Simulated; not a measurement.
All numbers below come from DFT PBE, scalar-relativistic, plane waves, PAW. Settings of the last relaxation (4-atom cell): 420 eV, 12×12×12 k points, Gaussian smearing of 0.10 eV, no spin polarisation.

Energies over the elements count from the elements' standard structures at the same level (O₂ as a molecule), with no fitted energy shifts.

Question: Propose a candidate for a cubic metal made of O and Te, with a formation energy near −0.57 eV/atom and about 14 Å³ per atom, in a cell of 4 atoms. Its symmetry should be Pm-3m (No. 221).

Answer: TeO3, space group Pm-3m (No. 221). Around Te lie 6 O at 1.92 Å; around O lie 2 Te at 1.92 Å.

```xyz
4
Lattice="3.8442 0.0000 0.0000 0.0000 3.8442 0.0000 0.0000 0.0000 3.8442" Properties=species:S:1:pos:R:3 pbc="T T T"
Te    0.0000    0.0000    0.0000
O     0.0000    0.0000    1.9221
O     1.9221    0.0000    0.0000
O     0.0000    1.9221    0.0000
```

- Volume per atom: 14.20 Å³
- Density: 5.13 g/cm³
- Energy over the elements: −0.57 eV/atom
- Gap on the 12×12×12 mesh of the 4-atom cell: 0 eV (a metal)

The structure comes from a generated guess, relaxed at this level; another structure or a mixture of phases may lie lower. Other answers may fit too; this one was computed.

These runs have no spin–orbit coupling, which can matter for Te. The reference form of Te is held partly by dispersion forces, which this level lacks. A structure relaxed within its symmetry needn't be a true minimum.

Wall times with 4 atoms in the input, where recorded: PBE single point, 4.6 s; PBE cell relaxation (2 runs), 23 to 79 s each. They ran on one thread of Arm Neoverse V1. Launch command: `dft run input.yaml --threads 1 --pin off --max-ram 2048MiB --backend cpu --events-out ev --progress --plain --runs-dir out`. Each time covers all that its run computed. The hosts were shared with other jobs. The program was a development build.
